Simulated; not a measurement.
All numbers below come from an electronic-structure code, DFT PBE, scalar-relativistic, plane waves, PAW. All cells share a 420 eV cutoff and Γ-centred k meshes spaced at most about 0.3 Å⁻¹ (about 0.25 or finer for metals, 2π included). No spin polarisation in the final relaxations.

Temperature and zero-point effects are left out. All come from trial cells, and lower structures may exist.

Question: Which of these relaxed structures of ScGe4 is the lowest in energy?
A.

```
Sc Ge
1.0
     4.00610    0.00000    0.00000
     0.00000    6.22558    0.00000
    -0.18051    0.00000    4.20074
Sc Ge
1 4
Direct
  0.50000 0.48639 0.50000
  0.79859 0.87787 0.72570
  0.50000 0.18861 0.00000
  0.20141 0.87787 0.27430
  0.00000 0.48675 0.00000
```

B.

```
Sc Ge
1.0
    -4.14462    4.14462    3.21276
     4.14462   -4.14462    3.21276
     4.14462    4.14462   -3.21276
Sc Ge
2 8
Direct
  0.00000 0.00000 0.00000
  0.50000 0.50000 0.00000
  0.54320 0.04320 0.19851
  0.84469 0.34469 0.80149
  0.04320 0.84469 0.50000
  0.34469 0.54320 0.50000
  0.65531 0.45680 0.50000
  0.95680 0.15531 0.50000
  0.15531 0.65531 0.19851
  0.45680 0.95680 0.80149
```

Answer: A. It has space group P2 (No. 3); the next, B, with space group I4/mcm (No. 140), lies 233 meV/atom higher. Counting Ge atoms around Sc (those within 1.25 times the shortest such distance or 1.15 times the sum of covalent radii; a plus sign parts nearer from farther groups), the lowest has Sc 8 and the next has Sc 8+8. The lowest holds Ge–Ge chains (shortest 2.54 Å); the next holds Ge–Ge bonds in all directions (shortest 2.44 Å).

Cells relaxed within their symmetry can be saddle points. Some candidate types were left out of the draw beforehand, so a known form may be missing.

Timing: of two of the runs behind this (PBE cell relaxation; inputs of 5 to 10 atoms), the shorter took 6.8 min of wall time and the longer 17 min, on one thread of Arm Neoverse V1. Launch command: `dft run input.yaml --threads 1 --pin off --max-ram 2560MiB --backend cpu --events-out ev --progress --plain --runs-dir out`. The hosts were shared, and the program was a development build.
